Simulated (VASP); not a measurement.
# Rb₈H: nudged elastic band

Rb₈H, defect, 9 atoms in the cell. PBE, nudged elastic band; PAW potentials Rb_sv, H (PBE set).

Path: an interstitial H atom hops to the next site of its kind; Moving images: 1.

## Input

INCAR.step1:
```
SYSTEM = Rb8H
ALGO = Normal ; EDIFF = 1E-6
EDIFFG = -0.02 ; ENCUT = 250
IBRION = 2 ; ISIF = 2
ISMEAR = 1 ; KPAR = 8
LASPH = .TRUE. ; LCHARG = .FALSE.
LREAL = .FALSE. ; LWAVE = .FALSE.
NELM = 100 ; NSW = 100
POTIM = 0.5 ; PREC = Normal
SIGMA = 0.1
```

INCAR.step3, as INCAR.step1 but for:
```
- EDIFFG = -0.02
- IBRION = 2
- ISIF = 2
- POTIM = 0.5
+ EDIFFG = -0.05
+ IBRION = 1
+ IMAGES = 1
+ POTIM = 0.3
+ SPRING = -5
```

KPOINTS:
```
k-points
0
Gamma
  4 4 4
```

00/POSCAR:
```
Rb8H
1.0
    0.0000000000      8.8894379600      8.4480028000
    0.0000000000     -8.8894379600      8.4480028000
    5.0763525200      0.0000000000     -8.4480028000
Rb H
8 1
Direct
    0.7934594839      0.4548518161      0.5000000000
    0.2911504508      0.9779028576      0.5000000000
    0.2906174595      0.4381879707      0.9587810295
    0.8318364301      0.9794069412      0.0412189705
    0.2088495492      0.5220971424      0.5000000000
    0.7065405161      0.0451481839      0.5000000000
    0.6681635699      0.5205930588      0.9587810295
    0.2093825405      0.0618120293      0.0412189705
    0.2500000000      0.2500000000      0.5000000000
```

01/POSCAR:
```
Rb8H
1.0
    0.0000000000      8.8894379600      8.4480028000
    0.0000000000     -8.8894379600      8.4480028000
    5.0763525200      0.0000000000     -8.4480028000
Rb H
8 1
Direct
    0.8079951243      0.4695488376      0.5000859713
    0.3020712184      0.9746165258      0.4999986284
    0.3027775521      0.4584646998      0.9835450648
    0.8192290706      0.9749181272      0.0164500133
    0.2205225926      0.5460331637      0.4999987522
    0.7312827129      0.0570399605      0.5000012326
    0.7141090658      0.5666194439      1.0020479006
    0.2120612225      0.0645715692     -0.0020478266
    0.1399514408      0.1381876723      0.4999202635
```

02/POSCAR:
```
Rb8H
1.0
    0.0000000000      8.8894379600      8.4480028000
    0.0000000000     -8.8894379600      8.4480028000
    5.0763525200      0.0000000000     -8.4480028000
Rb H
8 1
Direct
    0.8229261000      0.4843187711      0.5000000000
    0.2998668749      0.9866287968      0.5000000000
    0.2983608627      0.4459274239      0.9587649219
    0.8395959408      0.9871625020      0.0412350781
    0.2326294556      0.5712367844      0.5000000000
    0.7556886806      0.0689267587      0.5000000000
    0.7571946929      0.6096281317      1.0412350781
    0.2159596148      0.0683930535     -0.0412350781
    0.0277777778      0.0277777778      0.5000000000
```

POSCAR.step1:
```
Rb8H
1.0
    0.0000000000      8.8894379600      8.4480028000
    0.0000000000     -8.8894379600      8.4480028000
    5.0763525200      0.0000000000     -8.4480028000
Rb H
8 1
Direct
    0.7948556300      0.4551443700      0.5000000000
    0.2948556300      0.9551443700      0.5000000000
    0.2948556300      0.4551443700      0.0000000000
    0.7948556300      0.9551443700      0.0000000000
    0.2051443700      0.5448556300      0.5000000000
    0.7051443700      0.0448556300      0.5000000000
    0.7051443700      0.5448556300      0.0000000000
    0.2051443700      0.0448556300      0.0000000000
    0.2500000000      0.2500000000      0.5000000000
```

POSCAR.step2:
```
Rb8H
1.0
    0.0000000000      8.8894379600      8.4480028000
    0.0000000000     -8.8894379600      8.4480028000
    5.0763525200      0.0000000000     -8.4480028000
Rb H
8 1
Direct
    0.7948556300      0.4551443700      0.5000000000
    0.2948556300      0.9551443700      0.5000000000
    0.2948556300      0.4551443700      0.0000000000
    0.7948556300      0.9551443700      0.0000000000
    0.2051443700      0.5448556300      0.5000000000
    0.7051443700      0.0448556300      0.5000000000
    0.7051443700      0.5448556300      0.0000000000
    0.2051443700      0.0448556300      0.0000000000
    0.0000000000      0.0000000000      0.5000000000
```

Commands (each step's output is kept before the next begins):
```
cat potpaw_PBE.64/Rb_sv/POTCAR potpaw_PBE.64/H/POTCAR > POTCAR
cp INCAR.step1 INCAR
cp POSCAR.step1 POSCAR
mpirun -np 8 vasp_std > vasp.out
cp POSCAR.step2 POSCAR
mpirun -np 8 vasp_std > vasp.out
# 00 and 02 hold the relaxed ends, the second shifted as a whole so that the mean position stays; the images between are interpolated (pair-distance (IDPP))
cp INCAR.step3 INCAR
mpirun -np 8 vasp_std > vasp.out
```

## Result

- Barrier (eV): 0.034
- Barrier of the reverse step (eV): 0.034
- Energy of the second end over the first (eV): 0.000
- Top of the path (share of its length): 0.50
- Length of the path (Å): 4.16
- Steps of the band: 8
- Ionic steps, all stages: 22
- Electronic steps, all stages: 197

Energy along the relaxed band:

| Image | Distance along the path (Å) | Energy above the first end (eV) | Slope along the path (eV/Å) | Largest force across the path (eV/Å) |
|---|---|---|---|---|
| 0 | 0.000 | 0.000 | relaxed end |  |
| 1 | 2.078 | 0.034 | -0.000 | 0.042 |
| 2 | 4.155 | -0.000 | relaxed end |  |

The two ends have the same energy within 0.01 eV.

Limits: the cell holds 9 atoms, so the vacancy or interstitial meets its own images and the barrier isn't that of a lone defect; a single image in the middle can't show two humps with a dip between them, and says nothing of the springs.

VASP 6.6.1 took 657 s on 8 cores (Intel Xeon Platinum 8488C (Sapphire Rapids)), a shared host.
